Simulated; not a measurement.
# Si/NiSi2: a contact from a semiconductor to a metal

Aim: where the metal's Fermi level sits in the semiconductor's gap in Si/NiSi2, and what the stack passes. The semiconductor is Si diamond(111), undoped, with its far face capped by hydrogen, and the metal is NiSi2 fluorite(111), in direct contact. After relaxation the nearest pair at the metal is Si–Si at 2.35 Å, along the normal. The common net has a side of 3.868 Å, which strains the semiconductor by +0.0 % and the metal by +0.7 %, against typed lattice constants near PBE's. The first steps treat the bulk crystals alone.

Calculated with an electronic-structure code; PBE DFT, plane waves, PAW files, in the first sound run; inputs show where later runs differ.

Most raw output is cut from this account.

## Step 1: Starting point

It takes space group Fd-3m (No. 227, cubic). Conventional cell: a = 5.470 Å, b = 5.470 Å, c = 5.470 Å, α = 90.00°, β = 90.00°, γ = 90.00°. Nearest to Si lie 4 Si at 2.37 Å.

## Step 2: Layer spacing of the electrode, 6 atoms, electrode Si diamond(111)

The electrode is held to the junction's net and relaxed along the normal; its spacing is used for the ideal lead layers.

input.yaml reads:

```yaml
crystal:
  lattice:
    - [3.868, 0.0, 0.0]
    - [-1.934, 3.3497862618, 0.0]
    - [0.0, 0.0, 9.474102032]
  atoms:
    - { symbol: Si, position: [0.0, 0.0, 0.0] }
    - { symbol: Si, position: [0.0, 0.0, 0.25] }
    - { symbol: Si, position: [0.3333333333, 0.6666666667, 0.3333333333] }
    - { symbol: Si, position: [0.3333333333, 0.6666666667, 0.5833333333] }
    - { symbol: Si, position: [0.6666666667, 0.3333333333, 0.6666666667] }
    - { symbol: Si, position: [0.6666666667, 0.3333333333, 0.9166666667] }
kpoints:
  mp_grid: { grid: [12, 12, 3] }
scf:
  occupations: { method: fermi_dirac, width: 0.1 }
  max_iter: 150
hamiltonian:
  xc: pbe
relax:
  f_tol: 0.01
  max_steps: 40
  cell: { fix: [a, b, angles] }
```

Run with:

```bash
$ dft run input.yaml --threads 8 --pin off --max-ram 24576MiB --backend cpu --events-out ev --progress --plain --runs-dir out
```

The job ended after 2 s (8 threads of Arm Neoverse V1, shared host; peak memory 0.52 GiB).

Little changed from the start: no atom moved by 0.005 Å and no cell edge by 0.1 %.

This step gave:

```yaml
free_energy: -3814.8612 eV
fermi_energy: 6.322 eV
pressure: 0.002930 GPa
```

## Step 3: The strained electrode, 9 atoms, electrode NiSi2 fluorite(111)

System of this step: Si2Ni (NiSi2). The structure is trigonal, space group R-3m (No. 166). Conventional cell: a = 3.868 Å, b = 3.868 Å, c = 9.356 Å, α = 90.00°, β = 90.00°, γ = 120.00°. Nearest to Si lie 4 Ni at 2.34 to 2.37 Å. Ni has 8 Si at 2.34 to 2.37 Å nearest. Farther neighbours are not listed.

input.yaml, the sections that differ from step 2:

```yaml
crystal:
  lattice:
    - [3.868, 0.0, 0.0]
    - [-1.934, 3.3497862618, 0.0]
    - [0.0, 0.0, 9.3563225771]
  atoms:
    - { symbol: Si, position: [0.0, 0.0, 0.0] }
    - { symbol: Ni, position: [0.3333333333, 0.6666666667, 0.0833333333] }
    - { symbol: Si, position: [0.6666666667, 0.3333333333, 0.1666666667] }
    - { symbol: Si, position: [0.3333333333, 0.6666666667, 0.3333333333] }
    - { symbol: Ni, position: [0.6666666667, 0.3333333333, 0.4166666667] }
    - { symbol: Si, position: [0.0, 0.0, 0.5] }
    - { symbol: Si, position: [0.6666666667, 0.3333333333, 0.6666666667] }
    - { symbol: Ni, position: [0.0, 0.0, 0.75] }
    - { symbol: Si, position: [0.3333333333, 0.6666666667, 0.8333333333] }
# kpoints, scf, hamiltonian, relax: as in step 2
```

Elapsed: 13 s, on 8 threads; peak memory 0.75 GiB.

This run has no spin polarisation, although Ni can carry a moment.

The steps of the relaxation:

```
step  energy less that of the first step (eV)  largest force component (eV/Å)  pressure (GPa)  volume (Å³)
   1                                   0.0000                          0.0671           -0.19       121.23
   2                                  -0.0061                          0.0402           -0.86       121.79
   3                                  -0.0081                          0.0082           -1.45       122.30
   4                                  -0.0081                          0.0028           -1.46       122.31
  5*                                  -0.0084                          0.0028           -1.46       122.31
```

Relaxation steps marked * repeat the geometry before them on a plane-wave basis chosen anew for their cell, so energy and pressure can jump there.

The run keeps the 36 symmetry operations that it works with, so distortions that break them were not tested.

```
conventional cell, symmetrised  before  after  change
                         a (Å)   3.868  3.868  -0.0 %
                         b (Å)   3.868  3.868  -0.0 %
                         c (Å)   9.356  9.440  +0.9 %
              volume (Å³/atom)   13.47  13.59  +0.9 %
```

This step gave:

```yaml
free_energy: -21337.2368 eV
fermi_energy: 12.68 eV
pressure: -1.461 GPa
```

The relaxation ends with a largest force component of 0.0028 eV/Å.

## Step 4: Relaxation

System of this step: Si/NiSi2. The cell holds 18 atoms: 15 Si, 2 Ni and 1 H. Its edges and angles: a = 3.868 Å, b = 3.868 Å, c = 38.650 Å, α = 90.0°, β = 90.0°, γ = 120.0°. Vacuum lies along c.

The bonds at the contact set its dipole, and with it the barrier heights, so the interface is relaxed first in a short slab. The dipole correction removes the field between the unlike outer faces.

input.yaml reads:

```yaml
crystal:
  lattice:
    - [3.868, 0.0, 0.0]
    - [-1.934, 3.3497862618, 0.0]
    - [0.0, 0.0, 38.6496207885]
  atoms:
    - { symbol: Si, position: [0.0, 0.0, 0.2069878006] }
    - { symbol: Si, position: [0.33333333, 0.66666667, 0.2274151291] }
    - { symbol: Si, position: [0.33333333, 0.66666667, 0.2886971148] }
    - { symbol: Si, position: [0.66666667, 0.33333333, 0.3091244434] }
    - { symbol: Si, position: [0.66666667, 0.33333333, 0.3704064291] }
    - { symbol: Si, position: [0.0, 0.0, 0.3908337576] }
    - { symbol: Si, position: [0.0, 0.0, 0.449566546] }
    - { symbol: Si, position: [0.33333333, 0.66666667, 0.4699938746] }
    - { symbol: Si, position: [0.33333333, 0.66666667, 0.5312758603] }
    - { symbol: Si, position: [0.66666667, 0.33333333, 0.5517031889] }
    - { symbol: Si, position: [0.66666667, 0.33333333, 0.6129851746] }
    - { symbol: Si, position: [0.0, 0.0, 0.6334125031] }
    - { symbol: Si, position: [0.0, 0.0, 0.6921452915] }
    - { symbol: Ni, position: [0.33333333, 0.66666667, 0.7123186731] }
    - { symbol: Si, position: [0.66666667, 0.33333333, 0.7324920547] }
    - { symbol: Si, position: [0.33333333, 0.66666667, 0.7728388178] }
    - { symbol: Ni, position: [0.66666667, 0.33333333, 0.7930121994] }
    - { symbol: H, position: [0.0, 0.0, 0.168177588] }
kpoints:
  mp_grid: { grid: [8, 8, 1] }
scf:
  occupations: { method: fermi_dirac, width: 0.1 }
  max_iter: 150
hamiltonian:
  xc: pbe
efield:
  axis: 3
  dipole_correction: true
relax:
  f_tol: 0.04
  max_steps: 60
output:
  forces: true
```

It took 25 s on 8 threads; peak memory 1.6 GiB; 3.2 min of CPU time.

Step by step:

```
step  energy less that of the first step (eV)  largest force component (eV/Å)
   1                                   0.0000                          1.0870
   2                                  -0.1806                          0.5776
   3                                  -0.2382                          0.1434
   4                                  -0.2414                          0.0497
   5                                  -0.2418                          0.0049
```

Forces are held to the 6 operations that the run works with; a distortion that breaks them can't arise in this run.

The atoms that moved most (Å):

```
atom     dx     dy      dz  length
Si16  0.000  0.000   0.156   0.156
Ni14  0.000  0.000   0.154   0.154
Si13  0.000  0.000   0.109   0.109
Ni17  0.000  0.000  -0.107   0.107
 Si3  0.000  0.000  -0.072   0.072
 Si6  0.000  0.000  -0.072   0.072
 Si5  0.000  0.000  -0.072   0.072
 Si4  0.000  0.000  -0.071   0.071
```

Final coordinates:

```cif
data_structure
_symmetry_space_group_name_H-M 'P 1'
_symmetry_Int_Tables_number 1
_cell_length_a 3.8680
_cell_length_b 3.8680
_cell_length_c 38.6496
_cell_angle_alpha 90.000
_cell_angle_beta 90.000
_cell_angle_gamma 120.000
_cell_volume 500.78
loop_
_atom_site_label
_atom_site_type_symbol
_atom_site_fract_x
_atom_site_fract_y
_atom_site_fract_z
_atom_site_occupancy
Si1 Si 0.00000 0.00000 0.20590 1
Si2 Si 0.33333 0.66667 0.22562 1
Si3 Si 0.33333 0.66667 0.28682 1
Si4 Si 0.66667 0.33333 0.30729 1
Si5 Si 0.66667 0.33333 0.36855 1
Si6 Si 0.00000 0.00000 0.38897 1
Si7 Si 0.00000 0.00000 0.45025 1
Si8 Si 0.33333 0.66667 0.47067 1
Si9 Si 0.33333 0.66667 0.53197 1
Si10 Si 0.66667 0.33333 0.55241 1
Si11 Si 0.66667 0.33333 0.61376 1
Si12 Si 0.00000 0.00000 0.63409 1
Si13 Si 0.00000 0.00000 0.69496 1
Ni14 Ni 0.33333 0.66667 0.71630 1
Si15 Si 0.66667 0.33333 0.73175 1
Si16 Si 0.33333 0.66667 0.77688 1
Ni17 Ni 0.66667 0.33333 0.79024 1
H18 H 0.00000 0.00000 0.16696 1
```

Numbers from this step:

| Quantity | Value |
| --- | --- |
| free energy | -21232.5350 eV |
| Fermi energy | 2.976 eV |

The largest force component on a free atom ends at 0.0049 eV/Å. At one or more of this run's solves the program warned of density in the dipole ramp over its bound, where dipole, forces and levels can be off.

## Step 5: T(E) from the semiconductor into the metal, atomic planes in the barrier 6, gap between the electrodes 11.83 Å

This step: PBE DFT, plane waves, PAW files; ballistic transmission by layer matching between semi-infinite leads.

System of this step: Si/NiSi2. The cell holds 53 atoms: 43 Si, 9 Ni and 1 H. Its edges and angles: a = 3.868 Å, b = 3.868 Å, c = 96.344 Å, α = 90.0°, β = 90.0°, γ = 120.0°. Regions: left electrode, 20 atoms (20 Si); barrier, 6 atoms (6 Si); right electrode, 26 atoms (17 Si and 9 Ni). Vacuum lies along c.

The semiconductor is one lead and the metal the other. The lead's open channels mark its band edges against the Fermi level.

input.yaml reads:

```yaml
crystal:
  lattice:
    - [3.868, 0.0, 0.0]
    - [-1.934, 3.3497862618, 0.0]
    - [0.0, 0.0, 96.3441880295]
  atoms:
    - { symbol: Si, position: [0.66666667, 0.33333333, 0.1608815261] }
    - { symbol: Si, position: [0.0, 0.0, 0.1690761927] }
    - { symbol: Si, position: [0.0, 0.0, 0.1936601926] }
    - { symbol: Si, position: [0.33333333, 0.66666667, 0.2018548592] }
    - { symbol: Si, position: [0.33333333, 0.66666667, 0.2264388591] }
    - { symbol: Si, position: [0.66666667, 0.33333333, 0.2346335258] }
    - { symbol: Si, position: [0.66666667, 0.33333333, 0.2592175257] }
    - { symbol: Si, position: [0.0, 0.0, 0.2674121923] }
[... 41 atom lines left out ...]
    - { symbol: Si, position: [0.0, 0.0, 0.830204043] }
    - { symbol: Si, position: [0.66666667, 0.33333333, 0.8465109596] }
    - { symbol: Ni, position: [0.0, 0.0, 0.8546876539] }
    - { symbol: H, position: [0.66666667, 0.33333333, 0.1453123461] }
kpoints:
  mp_grid: { grid: [8, 8, 1] }
scf:
  occupations: { method: fermi_dirac, width: 0.1 }
  max_iter: 150
hamiltonian:
  xc: pbe
efield:
  axis: 3
  dipole_correction: true
output:
  transmission:
    kmesh: [12, 12]
    e_range: [-2.5, 2.5]
    de: 0.05
    leads: [[8, 10], [38, 41]]
  dos: { projected: true, e_range: [-6, 5], de: 0.05 }
  write_potential: true
  write_density: true
  volumetric_format: npy
  elf: true
```

Wall time 5 min (8 threads); peak memory 9.8 GiB.

This step gave:

```
free energy                                         : -79920.7144 eV
Fermi energy                                        : 5.049 eV
level to which the leads are filled                 : 0 eV from the Fermi level
transmission at the Fermi level (a spin, zone mean) : 0
channels of the lower lead                          : 0
channels of the upper lead                          : 1.076
potential step in the lower lead                    : 0.5 meV
potential step in the upper lead                    : 8.3 meV
work function, upper face                           : 4.065 eV
work function, lower face                           : 4.345 eV
dipole moment                                       : 0.02005 e·Å
dipole field                                        : 0.002907 V/Å
```

One spin. The transmission, zone mean by energy, zero at the Fermi level:

energy (eV), transmission, zone mean and a bar:
```
    -2.50       0.87 ###################
    -2.35       0.95 ####################
    -2.25       1.00 #####################
    -2.10       1.05 #######################
    -1.95       0.99 #####################
    -1.80       0.87 ###################
    -1.70       0.82 ##################
    -1.55       0.69 ###############
    -1.40       0.54 ############
    -1.30       0.43 #########
    -1.15       0.37 ########
    -1.00       0.26 ######
    -0.90       0.19 ####
    -0.75       0.17 ####
    -0.60       0.08 ##
    -0.45       0.03 #
    -0.35       0.00 
    -0.20       0.00 
    -0.05       0.00 
     0.00       0.00 
     0.05       0.00 
     0.20       0.00 
     0.35       0.01 
     0.45       0.03 #
     0.60       0.09 ##
     0.75       0.18 ####
     0.90       0.29 ######
     1.00       0.40 #########
     1.15       0.46 ##########
     1.30       0.54 ###########
     1.40       0.63 #############
     1.45       0.72 ###############
     1.55       0.53 ###########
     1.70       0.40 #########
     1.80       0.35 ########
     1.95       0.46 ##########
     2.10       1.06 #######################
     2.25       1.40 ##############################
     2.35       1.35 #############################
     2.50       1.30 ############################
```

One spin. Open channels, zone mean against energy, zero at the Fermi level:

```
energy (eV)  lower lead  upper lead
     -2.400        1.76        1.76
     -2.200        1.55        1.76
     -2.000        1.59        1.80
     -1.800        1.30        1.84
     -1.600        1.30        1.63
     -1.400       0.938        1.51
     -1.200       0.604        1.40
     -1.000       0.562        1.02
     -0.800       0.312        1.02
     -0.600       0.146       0.854
     -0.400      0.0625       0.806
     -0.200           0       0.993
      0.000           0        1.08
      0.200           0        1.16
      0.400      0.0417        1.41
      0.600       0.208        1.59
      0.800       0.417        1.72
      1.000       0.667        2.01
      1.200       0.861        2.01
      1.400        1.19        1.59
      1.600        1.40       0.903
      1.800        1.99       0.562
      2.000        2.19        1.45
      2.200        2.28        2.78
      2.400        1.95        2.93
```

Projected DOS an atom over height of the atomic layer and energy from the Fermi level. Layers: H Si Si Si Si Si Si Si Si Si Si Si Si Si Si Si Si Si Si Si Si Si Si Si Si Si Si Si Ni Si Si Ni Si Si Ni Si Si Ni Si Si Ni Si Si Ni Si Si Ni Si Si Ni Si Si Ni; projections on atoms miss part of the total, and the computed bands can run out at the top of the range; a column is the mean of 4 neighbouring layers, the last of those left over.

Ten even steps from '0' (0.00 states/eV) to '9' (6.27 states/eV), each cell a mean:
```
00000000000000
00000000000000
00000000000000
01111100000000
00000000000000
00000000000000
01001000000000
00000000000000
00000000000000
00000000000000
00000000000001
00000000000002
00000000000005
01000001000009
01111111011004
01111113112112
00000003224220
00000001111110
00000001111110
00000001112110
00000000000000
00000000000000
```
Columns: height of the atomic layer (Å) from 16.1 to 82.3 (not evenly spaced); rows upwards: energy from the Fermi level (eV) from -6 to 5.

Electrostatic potential energy in the ca plane at fractional y = 0.333, with atoms of Si and Ni and H within 0.2 Å of it. With pseudopotentials it is smooth inside the atoms' cores, unlike the true potential.

Ten even steps from '0' (-32 eV) to '9' (9 eV), each cell a mean:
```
99999999999999999999998777889999999999999887
99999999999999999999887311589999999999999852
99999999999999999997245000179999999999999720
99999999999999999996144000179999999999999720
99999999999999999999887201489999999999999851
99999999999999999999998766789999999999999886
99999999999999999999999988889999888889999888
99999999999999999999999998888999877788998888
99999999999999999999999998888998877788998888
99999999999999999999999988889999888889999888
```
Columns run along c (16.0 Å, from fractional 0.07 to 0.24 of the cell; values clipped at the 3rd and 97th percentile), rows up along a (3.9 Å). Atoms in or near the plane, at fractional coordinates: Si at (0.16, 0.67), Si at (0.23, 0.67), H at (0.15, 0.67).

ELF in the ca plane at fractional y = 0.333, with atoms of Si and Ni and H within 0.2 Å of it. It is the smooth field of the valence electrons, not physical close to the nuclei.

Ten even steps from '0' (0.02) to '9' (0.94), each cell a mean:
```
11368986555578874111245676554432234455666532
00267755788656774100125664465222222565466521
00244334899633453100013422266225532673334410
00244234899633353100013323366235532673324410
00257644798645774100024654465223322564456520
01368986565678874101245676554322223456676532
22367875322468874223455544434455554434444454
33346653100246654334676433333456664332233466
43345652000145654334676432333456664322223466
22357874211368864223565444433455554433444455
```
Columns run along c (16.0 Å, from fractional 0.51 to 0.67 of the cell), rows up along a (3.9 Å). Atoms in or near the plane, at fractional coordinates: Si at (0.53, 0.67), Si at (0.55, 0.67), Si at (0.60, 0.67), Ni at (0.63, 0.67), Si at (0.65, 0.67).

Valence density in the ca plane at fractional y = 0.333, with atoms of Si and Ni and H within 0.2 Å of it. It is the smooth field of the valence electrons, not physical close to the nuclei.

Ten steps, logarithmic in the rise over the least value, from '0' (0.0 e/Å³) to '9' (1.2 e/Å³), each cell a mean:
```
00000000000000000023455677765434556554345677
00000000000000000135777777765333344433335677
00000000000000000247998756765322233322234676
00000000000000000247998755765322233322234676
00000000000000000135777777765322334333235677
00000000000000000123456677765434455544345677
00000000000000000011234567665445667665445667
00000000000000000000123456665555678776555666
00000000000000000000123456665555678776555666
00000000000000000001234566665445677765445666
```
Columns run along c (16.0 Å, from fractional 0.07 to 0.24 of the cell), rows up along a (3.9 Å). Atoms in or near the plane, at fractional coordinates: Si at (0.16, 0.67), Si at (0.23, 0.67), H at (0.15, 0.67).

The semiconductor's channels close between -0.30 and +0.35 eV. In the worse lead the potential repeats within 8.3 meV, which the program lets pass.

(Continued in part 2 of 2.)

[Logs are printed without paths, hosts, clocks, repeated set-up lines and the standing remarks that a program may print on its own settings, such as how far it seeks lower states.]

[Hosts, paths, dates, database ids (printed as entryN), source tags and the programs' standing remarks are cut or masked in the printed files.]
